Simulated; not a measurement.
Input

```yaml
crystal:
  lattice:
    - [-1.8498193191, 1.5197817672, 1.3560285323]
    - [1.5197817672, -1.8498193191, 1.3560285323]
    - [3.424361178, 3.424361178, -1.960492913]
  atoms:
    - { symbol: Re, position: [0.9583254459, 0.0416745541, 1.0] }
    - { symbol: Re, position: [0.7916745541, 0.2083254459, 0.5] }
hamiltonian:
  xc: pbesol
  pseudopotentials:
    kind: paw
    paw:
      Re: "pseudopotentials/Re.paw"
basis:
  ecutwfc: 420
  fft_grid_basis: typed
kpoints:
  mp_grid: { grid: [24, 24, 12], shift: [0, 0, 0] }
magnetization:
  spin_polarized: false
scf:
  occupations: { method: fermi_dirac, width: 0.1 }
```

Terminal output

```
Warning: the record states the generating functional pbe (its physics header spells it `PBE`), which answers neither for hamiltonian.xc's functional nor for the pbesol family's — results may be inconsistent (PPs are generated against a specific XC)
Engine: dft, x86_64-unknown-linux-gnu
Pseudopotentials: kind: paw
Pseudopotential: Re, paw, valence charge 15, recommended cutoff 420 eV (normal) 
Functional definition: PBEsol
  exchange = pbesol_x
  correlation = pbesol_c
Crystal: 2 atoms, lattice volume = 29.113 Å³
Basis set: ecut = 420 eV, 573 PW (Γ)
Bands: 19, of which v1, the nominal top of the filled ones, is band 15 counted from 1 (14 counted from 0)
Symmetry: 4 space group operations
Space group: C2/c (ITA 15), of the structure as read, at distance tolerance 3.1e-5 Å
k-points: 1814 of 6912
Non-local potential: Re, projectors of the file, l = 0: 3, l = 1: 2, l = 2: 2, l = 3: 1
PAW form: soft (Blöchl's): semilocal exchange-correlation on the pseudo side does not see the compensation charge
PAW frozen core: Re, regenerated for the run's functional, and the local potential with it (the file was generated under x = pbe(κ = 0.804, μ = 0.2195149727645171), c = pbe(β = 0.06672455060314922))
PAW one-centre angular grid: Re, 590 points (default); XC on 64 Gauss nodes
Initial density: superposition of atomic densities (neutral atoms: chi_scale 0, normalization atom), corrected by the library's trained network
Initial wavefunctions: pseudopotential atomic-orbital guess
Functional: x = pbesol(κ = 0.804, μ = 0.12345679012345678), c = pbesol(β = 0.046)
SCF iter   1: F=—  HF=-21474.520336 eV  |F-HF|=—  |Δ(HF+E_count)|=         —  Δρ=8.07e-3  dr2=5.66e-3  ethr=1.77e-3  ⟨swp⟩=5.2  Hψ=154657  notcnv=0
SCF iter   2: F=—  HF=-21474.521693 eV  |F-HF|=—  |Δ(HF+E_count)|=   1.36e-3  Δρ=4.75e-3  dr2=2.10e-3  ethr=1.89e-5  ⟨swp⟩=1.3  Hψ=51674  notcnv=0
SCF iter   3: F=—  HF=-21474.522209 eV  |F-HF|=—  |Δ(HF+E_count)|=   5.16e-4  Δρ=2.77e-4  dr2=1.04e-5  ethr=6.99e-6  ⟨swp⟩=1.2  Hψ=36701  notcnv=0
SCF iter   4: F=—  HF=-21474.522205 eV  |F-HF|=—  |Δ(HF+E_count)|=   4.21e-6  Δρ=8.74e-5  dr2=7.67e-7  ethr=3.47e-8  ⟨swp⟩=2.0  Hψ=60177  notcnv=0
iter 5 did not close the SCF: its close was put off for the readings that it lacked (scf_convergence_deferred on its scf_iter line)
SCF iter   5: F=-21474.522205 eV  HF=-21474.522205 eV  |F-HF|=1.23e-8  |Δ(HF+E_count)|=   1.07e-7  Δρ=2.74e-5  dr2=7.24e-8  ethr=2.56e-9  ⟨swp⟩=2.0  Hψ=46438  notcnv=0
SCF iter   6: F=-21474.522205 eV  HF=-21474.522205 eV  |F-HF|=9.42e-10  |Δ(HF+E_count)|=   2.10e-9  Δρ=5.44e-6  dr2=2.61e-9  ethr=2.41e-10  ⟨swp⟩=1.0  Hψ=101310  notcnv=0
SCF 1 converged in 6 iterations: F = -21474.522205 eV  dr2 = 2.61e-9
SCF converged after 6 iterations
Free energy (F): -21474.522205 eV
Harris-Foulkes:  -21474.522205 eV  (|F-HF|=9.42e-10)
Internal energy: -21474.468868 eV  (E = F + TS)
E sigma→0 (E₀):  -21474.495536 eV
Entropy (-TS):   -0.053338 eV (-26.669 meV/atom)
Fermi energy:    24.110395 eV
--- Per-component energies (eV) ---
  E_band       = -139.276572
  E_kinetic    = 1084.317836
  E_local      = -1501.869454  (includes V_loc(G=0)·N_el)
  E_nonlocal   = 101.543660
  E_hartree    = 538.489314
  E_xc         = -803.240427
  E_vxc        = -609.044285  (∫ρ·V_xc dr)
  E_paw        = -17061.889659  (= ΣΔE_a)
  E_vpaw       = -291.201642  (= ΣTr[D̂ρ^β])
  E_aug_tail   = -0.000152  (compensation charges beyond the density's cutoff)
  E_ewald      = -3832.286509
  E_core_change = 0.466523  (= ΣΔE_core)
  E_smearing   = -0.053338  (= −TS)
  E_closure    = 0.000000  (closes the sum)
  Σ components = -21474.522205   (vs F -21474.522205, Δ=0.00e0)
```

Timing: the run behind this (2 atoms in its input) took 13 s on 2 threads (processor not recorded). The program was a development build.
